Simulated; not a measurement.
The elements of this relaxed trial crystal are hidden behind letters.

```
lattice vectors (Å)
   1.9371   -5.7135    0.0000
   1.9371    5.7135    0.0000
   0.0000    0.0000    5.4577
fractional positions
X 0.1662 0.8338 0.7500
X 0.8338 0.1662 0.2500
Z 0.5022 0.4978 0.7500
Z 0.4978 0.5022 0.2500
Z 0.8325 0.1675 0.7500
Z 0.1675 0.8325 0.2500
```

Level of theory: DFT PBE, scalar-relativistic, plane waves, PAW. The final run on the 6-atom cell used 420 eV, a Γ-centred 8×6×6 mesh, 0.10 eV smearing and no spin polarisation.

| Item | Value |
| --- | --- |
| Space group | Cmcm (No. 63) |
| Conventional cell | a = 3.874 Å, b = 11.427 Å, c = 5.458 Å |
| Volume per atom | 20.13 Å³ |
| Density | 6.12 g/cm³ |
| Energy over the elements | +0.12 eV/atom |
| Gap on the 8×6×6 mesh of the 6-atom cell | 0 eV (a metal) |

Energies are uncorrected and count from the elements' standard states at the same level.

Q: X is a p-block element of period 4 and Z is a p-block element of period 4. Which elements are they?

A: X = Ge, Z = As, so the formula is GeAs2. Density times volume gives a mean mass of 6.12 × 20.13/1.6605 = 74.2 u per atom, and this set has 74.2 u. Among the elements that the hints allow, noble gases aside, only these give it. Ge is surrounded by 6 As at 2.70–2.73 Å; around As on its first site lie 2 Ge at 2.70 Å and 4 As at 2.73–2.74 Å; around As on its second site lie 4 Ge at 2.71–2.73 Å and 2 As at 2.74 Å.

The end has P2_1/m (No. 11) at a tolerance of 0.01 Å; the cell shown is made exact in the group found at 0.05 Å. Symmetry constrained the relaxation, so the result can be a saddle point. Another cell of the same search, in P-42_1m, lies 150 meV/atom lower, so this cell isn't the stable form at this level.

Time and hardware: 3 of the runs behind this (PBE cell relaxation; inputs of 6 atoms) needed 2.8 to 3.1 min of wall time each, on one thread of Intel Xeon at 2.7 GHz. Launch command: `dft run input.yaml --threads 1 --pin off --max-ram 2560MiB --backend cpu --events-out ev --progress --plain --runs-dir out`. The hosts were shared, and the program was a development build.
